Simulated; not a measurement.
## Calculated with an electronic-structure code: Sb2TeS2, settings compared

Input:

```yaml
crystal:
  lattice:
    - [2.013764, 3.504805, -0.008]
    - [-2.006736, 3.500748, -0.006737]
    - [-0.005362, -2.355527, 9.636741]
  atoms:
    - { symbol: Sb, position: [0.379923, 0.408441, 0.140172] }
    - { symbol: Sb, position: [0.542019, 0.626869, 0.811574] }
    - { symbol: Te, position: [0.200995, 0.203491, 0.631435] }
    - { symbol: S, position: [0.739728, 0.750701, 0.329739] }
    - { symbol: S, position: [0.998416, 0.974602, 0.99336] }
kpoints:
  mp_grid: { grid: [5, 5, 2], shift: [0.0, 0.0, 0.0] }
magnetization:
  spin_polarized: true
scf:
  occupations: { method: fermi_dirac, width: 0.0323 }
hamiltonian:
  pseudopotentials: { kind: paw }
  xc: r2scan
basis:
  ecutwfc: 500
total_charge: -1.0
output:
  forces: true
  stress: true
  eigenvalues: true
```

The command:

```bash
dft run input.yaml --threads 1 --pin off --max-ram 2560MiB --backend cpu --events-out ev --progress --plain --runs-dir out
```

Origin of the cell: a cell with some sites substituted, so it need not be a known compound.

Output of this run (shortened):

```
Pseudopotentials: kind: paw
Pseudopotential: Sb, paw, valence charge 15, recommended cutoff 500 eV (meta_gga), Sb.paw
Pseudopotential: Te, paw, valence charge 16, recommended cutoff 500 eV (meta_gga), Te.paw
Pseudopotential: S, paw, valence charge 6, recommended cutoff 500 eV (meta_gga), S.paw
Functional definition: r2SCAN
  exchange = r2scan_x(k0 = k0, k1 = k1, a1 = a1)
  correlation = r2scan_c
Crystal: 5 atoms, lattice volume = 135.643 Å³
Basis set: ecut = 500 eV, 3487 PW (Γ), exchange–correlation on 120×120×300 points (64 copies of the dense FFT grid, shifted against one another)
Bands: 36, of which v1, the nominal top of the filled ones, is band 30 counted from 1 (29 counted from 0)
Symmetry: 1 space group operations
[… 11 lines left out …]
Initial density: superposition of atomic densities (chi_scale 0.1, normalization cell, long waves kept (reshape's long-wave potential 0.51 eV rms))
Functional: x = r2scan, c = r2scan; τ floored in thin density (d = 2e-4 eV/Å³)
SCF iter   1: F=—  HF=-21797.426049 eV  Δρ=2.09e-2  dr2=9.33e0  dr2_τ=1.28e-2  dr2_m=0.00e0  M=0.000 μB ∫|m|=0.000 μB
SCF iter   2: F=—  HF=-21796.713579 eV  Δρ=1.50e-2  dr2=5.78e0  dr2_τ=1.12e-3  dr2_m=0.00e0  M=0.000 μB ∫|m|=0.000 μB  defer=24
SCF iter   3: F=—  HF=-21793.399283 eV  Δρ=1.70e-2  dr2=6.18e-1  dr2_τ=1.22e-2  dr2_m=2.30e-1  M=2.835 μB ∫|m|=2.836 μB  defer=25
SCF iter   4: F=—  HF=-21795.550762 eV  Δρ=1.16e-2  dr2=2.87e-1  dr2_τ=6.41e-3  dr2_m=1.20e-1  M=0.747 μB ∫|m|=0.788 μB  defer=40
SCF iter   5: F=—  HF=-21795.743739 eV  Δρ=5.67e-3  dr2=1.92e-1  dr2_τ=2.96e-4  dr2_m=2.64e-2  M=0.538 μB ∫|m|=0.593 μB  defer=26
[… 3 lines left out …]
SCF iter   9: F=—  HF=-21795.813648 eV  Δρ=5.01e-5  dr2=3.18e-5  dr2_τ=1.06e-7  dr2_m=0.00e0  M=0.000 μB ∫|m|=0.000 μB
SCF iter  10: F=—  HF=-21795.813653 eV  Δρ=2.56e-5  dr2=1.12e-5  dr2_τ=1.40e-8  dr2_m=0.00e0  M=0.000 μB ∫|m|=0.000 μB
SCF iter  11: F=—  HF=-21795.813655 eV  Δρ=1.19e-5  dr2=3.38e-6  dr2_τ=6.55e-9  dr2_m=0.00e0  M=0.000 μB ∫|m|=0.000 μB
SCF iter  12: F=—  HF=-21795.813655 eV  Δρ=3.97e-6  dr2=4.61e-7  dr2_τ=5.96e-10  dr2_m=0.00e0  M=0.000 μB ∫|m|=0.000 μB
SCF iter  13: F=-21795.813655 eV  HF=-21795.813655 eV  Δρ=1.26e-6  dr2=4.48e-8  dr2_τ=2.82e-10  dr2_m=0.00e0  M=0.000 μB ∫|m|=0.000 μB
SCF 1 converged in 13 iterations: F = -21795.813655 eV  dr2 = 4.48e-8
SCF converged after 13 iterations
Magnetization: 0.0000 μB (29.5000 up, 29.5000 down)
Absolute magnetization: 0.0000 μB (∫|ρ↑−ρ↓|)
Spin contamination: 0.0000 ħ² per cell (⟨S²⟩ above its minimum at these occupations)
Per-site moments (μB) at R_I (Å): [(0.0, 1.060455), (0.0, 1.132546), (0.0, 1.164582), (0.0, 1.119886), (0.0, 1.060455)]
Free energy (F): -21795.813655 eV
Harris-Foulkes:  -21795.813655 eV  (|F-HF|=3.02e-8)
Internal energy: -21795.802567 eV  (E = F + TS)
E sigma→0 (E₀):  -21795.808111 eV
Entropy (-TS):   -0.011088 eV (-2.218 meV/atom)
Fermi energy:    9.261185 eV
--- Per-component energies (eV) ---
  E_band       = -673.374239
  E_kinetic    = 817.307327
  E_local      = -5527.547783  (includes V_loc(G=0)·N_el)
  E_nonlocal   = 472.876926
  E_hartree    = 2730.735177
  E_xc         = -562.292711
  E_vxc        = -519.387646  (∫ρ·V_xc dr)
  E_paw        = -15106.067609  (= ΣΔE_a)
  E_vpaw       = -1408.689805  (= ΣTr[D̂ρ^β])
  E_aug_tail   = -0.000038  (compensation charges beyond the density's cutoff)
  E_vtau       = 30.588310  (kinetic-family band-sum trace: ∫τ·v_τ [+ j·A + Jᵃ·Aᵃ] dr)
  E_ewald      = -4621.891252
  E_core_change = 1.077396  (= ΣΔE_core)
  E_smearing   = -0.011088  (= −TS)
[… 4 lines left out …]
  atom   1  Sb     0.184953     0.060823     2.671316
  atom   2  Sb     0.544464    -0.068221     0.113582
  atom   3  Te    -0.200166     0.201743    -0.687593
  atom   4  S     -0.031001    -0.254173    -1.570727
  atom   5  S     -0.498256     0.059825    -0.526610
  max |Σ_I F_I| component: 3.20e-5 eV/Å
--- Stress (GPa, compression-positive) ---
        6.313454      -0.053291      -0.326924
       -0.053292       3.804431      -2.109620
       -0.326926      -2.109618       0.676246
  P = ⅓ Tr σ = 3.5980 GPa (35.980 kbar)
```

The same input was run again with these changes:

1. `scf.occupations.width` 0.0323 → default; `scf.occupations.method` fermi_dirac → tetrahedron_uncorrected; `magnetization` { spin_polarized: true } → { spin_polarized: true } (starts: ferro); typed moments: Sb1 2, Sb2 2, Te3 2, S4 1, S5 3
2. `scf.n_extra_bands` default → 2
3. `magnetization` { spin_polarized: true } → default (starts: off); `basis.ecutwfc` 500 → "800 eV"; typed moments: none

```csv
run,end,SCF iterations,P (GPa),max force component (eV/Å),moment (μB),ΔE(σ→0) (meV/atom)
base,converged,13,–,2.671,0.00,0
1,converged,22,–,2.648,0.00,22.24
2,converged,13,–,2.671,0.00,0.00
3,converged,10,–,2.671,–,-0.89
```

Energies are compared only where functional, datasets, charge and starting cell are the same.

Caveats of the base run: charged cell with a uniform background, whose pressure depends on convention; no moments, though an odd count or open d shells may carry them; no spin-orbit coupling, though heavy elements are present; spin is on but no moment was typed; the k mesh is coarse if the cell is a metal.

Run 1: a starting moment was lost.

Time of the base run: 47 s on 1 thread of Arm Neoverse V2, with other jobs on the host, peak memory 0.72 GiB, from the program's own first density.
